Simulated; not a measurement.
Input

```yaml
crystal:
  lattice:
    - [0.0, 3.4543040707, 3.4543040707]
    - [3.4543040707, 0.0, 3.4543040707]
    - [3.4543040707, 3.4543040707, 0.0]
  atoms:
    - { symbol: "Y", position: [0.125, 0.125, 0.125] }
    - { symbol: "Y", position: [0.875, 0.875, 0.875] }
hamiltonian:
  xc: r2scan
  pseudopotentials:
    kind: paw_fr
    paw:
      "Y": "pseudopotentials/Y.paw"
basis:
  ecutwfc: 500
  fft_grid_basis: typed
kpoints:
  mp_grid: { grid: [8, 8, 8], shift: [0, 0, 0] }
magnetization:
  noncollinear: true
  spin_orbit: true
scf:
  occupations: { method: fermi_dirac, width: 0.1 }
```

Output

```
Engine: dft, x86_64-unknown-linux-gnu
Pseudopotentials: kind: paw_fr
Pseudopotential: Y, paw_fr, valence charge 11, recommended cutoff 500 eV (meta_gga) 
Functional definition: r2SCAN
  parameter k0 = 0.174
  parameter k1 = 0.065
  parameter a1 = 4.9479
  exchange = r2scan_x(k0 = k0, k1 = k1, a1 = a1)
  correlation = r2scan_c
non-collinear run that drives no moment, with spin-orbit: no starting moment large enough to seed its density (crystal.atoms[].spin), no starting occupations that ask for one, no magnetisation constraint and no magnetic field, so the semilocal B_xc is pinned to zero
Crystal: 2 atoms, lattice volume = 82.435 Å³
Basis set: ecut = 500 eV, 2085 PW (Γ), exchange–correlation on 144×144×144 points (64 copies of the dense FFT grid, shifted against one another)
Bands: 30, of which v1, the nominal top of the filled ones, is band 22 counted from 1 (21 counted from 0)
Symmetry: 48 space group operations + 48 with time reversal
Magnetic group: BNS 227.129 (UNI 1631), of the structure as read, at distance tolerance 4.4e-5 Å
k-points: 29 of 512
Projection manifold: j_resolved (fully-relativistic pseudo-atomic orbitals)
Non-local potential: Y, projectors of the file, l = 0: 3, l = 1: 4, l = 2: 4, l = 3: 2
PAW form: soft (Blöchl's): semilocal exchange-correlation on the pseudo side does not see the compensation charge
PAW frozen core: Y, regenerated for the run's functional (the file was generated under x = pbe(κ = 0.804, μ = 0.2195149727645171), c = pbe(β = 0.06672455060314922))
PAW one-centre angular grid: Y, 590 points (default); XC on 160 Gauss nodes
Initial density: superposition of atomic densities (chi_scale 0.1, normalization cell)
Initial wavefunctions: pseudopotential atomic-orbital guess
Functional: x = r2scan, c = r2scan; τ floored in thin density (d = 2e-4 eV/Å³)
iter 1 solved again at ethr=3.44e-4 eV; its pass at ethr=3.10e-3 eV (dr2=7.56e-2 eV) is discarded
SCF iter   1: F=—  HF=-7705.770402 eV  |F-HF|=—  |Δ(HF+E_count)|=         —  Δρ=1.23e-2  dr2=7.98e-2  dr2_τ=1.60e-3  dr2_m=0.00e0 (ungated)  ethr=3.44e-4  |M|=0.00e0 ∫|m|=0.00e0 μB  |m|>n=0.0e0 m-floor=0.0e0 τ_xc=0.0e0  β_m=0.30  ⟨swp⟩=1.0  Hψ=2618  notcnv=0
spin=Noncollinear: Kerker preconditioning applied to the charge; magnetization (m_x, m_y, m_z) channels mix plain (no charge-response kernel on spin).
SCF iter   2: F=—  HF=-7705.850950 eV  |F-HF|=—  |Δ(HF+E_count)|=   8.05e-2  Δρ=9.48e-3  dr2=5.00e-2  dr2_τ=2.49e-4  dr2_m=0.00e0 (ungated)  ethr=3.44e-4  |M|=0.00e0 ∫|m|=0.00e0 μB  |m|>n=0.0e0 m-floor=0.0e0 τ_xc=0.0e0  β_m=0.65  ⟨swp⟩=2.9  Hψ=794  notcnv=0
SCF iter   3: F=—  HF=-7705.860212 eV  |F-HF|=—  |Δ(HF+E_count)|=   9.26e-3  Δρ=1.15e-3  dr2=1.29e-3  dr2_τ=5.15e-5  dr2_m=0.00e0 (ungated)  ethr=2.27e-4  |M|=0.00e0 ∫|m|=0.00e0 μB  |m|>n=0.0e0 m-floor=0.0e0 τ_xc=0.0e0  β_m=0.73  ⟨swp⟩=2.0  Hψ=792  notcnv=0
SCF iter   4: F=—  HF=-7705.862214 eV  |F-HF|=—  |Δ(HF+E_count)|=   2.00e-3  Δρ=6.16e-4  dr2=4.56e-4  dr2_τ=3.46e-6  dr2_m=0.00e0 (ungated)  ethr=5.86e-6  |M|=0.00e0 ∫|m|=0.00e0 μB  |m|>n=0.0e0 m-floor=0.0e0 τ_xc=0.0e0  β_m=0.87  ⟨swp⟩=2.9  Hψ=848  notcnv=0
SCF iter   5: F=—  HF=-7705.862775 eV  |F-HF|=—  |Δ(HF+E_count)|=   5.62e-4  Δρ=1.87e-4  dr2=4.82e-5  dr2_τ=1.72e-7  dr2_m=0.00e0 (ungated)  ethr=2.07e-6  |M|=0.00e0 ∫|m|=0.00e0 μB  |m|>n=0.0e0 m-floor=0.0e0 τ_xc=0.0e0  β_m=0.93  ⟨swp⟩=3.0  Hψ=866  notcnv=0
SCF iter   6: F=—  HF=-7705.862787 eV  |F-HF|=—  |Δ(HF+E_count)|=   1.18e-5  Δρ=7.21e-5  dr2=1.02e-5  dr2_τ=5.01e-8  dr2_m=0.00e0 (ungated)  ethr=2.19e-7  |M|=0.00e0 ∫|m|=0.00e0 μB  |m|>n=0.0e0 m-floor=0.0e0 τ_xc=0.0e0  β_m=0.97  ⟨swp⟩=3.0  Hψ=850  notcnv=0
SCF iter   7: F=—  HF=-7705.862799 eV  |F-HF|=—  |Δ(HF+E_count)|=   1.21e-5  Δρ=2.34e-5  dr2=9.14e-7  dr2_τ=6.87e-9  dr2_m=0.00e0 (ungated)  ethr=4.62e-8  |M|=0.00e0 ∫|m|=0.00e0 μB  |m|>n=0.0e0 m-floor=0.0e0 τ_xc=0.0e0  β_m=0.98  ⟨swp⟩=2.1  Hψ=562  notcnv=0
SCF iter   8: F=-7705.862801 eV  HF=-7705.862801 eV  |F-HF|=5.55e-8  |Δ(HF+E_count)|=   1.86e-6  Δρ=4.81e-6  dr2=1.64e-8  dr2_τ=2.50e-10  dr2_m=0.00e0 (ungated)  ethr=4.55e-10  |M|=0.00e0 ∫|m|=0.00e0 μB  |m|>n=0.0e0 m-floor=0.0e0 τ_xc=0.0e0  ⟨swp⟩=1.0  Hψ=1427  notcnv=0
SCF 1 converged in 8 iterations: F = -7705.862801 eV  dr2 = 1.64e-8
SCF converged after 8 iterations
Magnetization: |M| = 0.0000 μB,  M = (+0.0000, +0.0000, +0.0000) μB
Absolute magnetization: 0.0000 μB (∫|m|)
  site 0: m = (+0.0000, +0.0000, +0.0000) μB, |m| = 0.0000 μB  (R = 1.23 Å)
  site 1: m = (+0.0000, +0.0000, +0.0000) μB, |m| = 0.0000 μB  (R = 1.23 Å)
Free energy (F): -7705.862801 eV
Harris-Foulkes:  -7705.862801 eV  (|F-HF|=5.55e-8)
Internal energy: -7705.746295 eV  (E = F + TS)
E sigma→0 (E₀):  -7705.804548 eV
Entropy (-TS):   -0.116506 eV (-58.253 meV/atom)
Fermi energy:    6.724397 eV
--- Per-component energies (eV) ---
  E_band       = -327.007293
  E_kinetic    = 610.156123
  E_local      = -1580.204601  (includes V_loc(G=0)·N_el)
  E_nonlocal   = 101.910154
  E_hartree    = 528.603383
  E_xc         = -332.972581
  E_vxc        = -441.020288  (∫ρ·V_xc dr)
  E_paw        = -5674.375314  (= ΣΔE_a)
  E_vpaw       = -99.921351  (= ΣTr[D̂ρ^β])
  E_aug_tail   = 0.000006  (compensation charges beyond the density's cutoff)
  E_vtau       = 24.866318  (kinetic-family band-sum trace: ∫τ·v_τ [+ j·A + Jᵃ·Aᵃ] dr)
  E_ewald      = -1358.555246
  E_core_change = -0.308218  (= ΣΔE_core)
  E_smearing   = -0.116506  (= −TS)
  E_closure    = 0.000000  (closes the sum)
  Σ components = -7705.862801   (vs F -7705.862801, Δ=0.00e0)
```

Command:

```sh
dft run input.yaml --threads 1 --pin off --max-ram 3584MiB --backend cpu --events-out ev --progress --plain --runs-dir out
```

On 1 thread of Intel(R) Xeon(R) Platinum 8259CL CPU @ 2.50GHz (Skylake/Cascade Lake) (shared host) this took about 28 s of wall time and 28 s of CPU time.
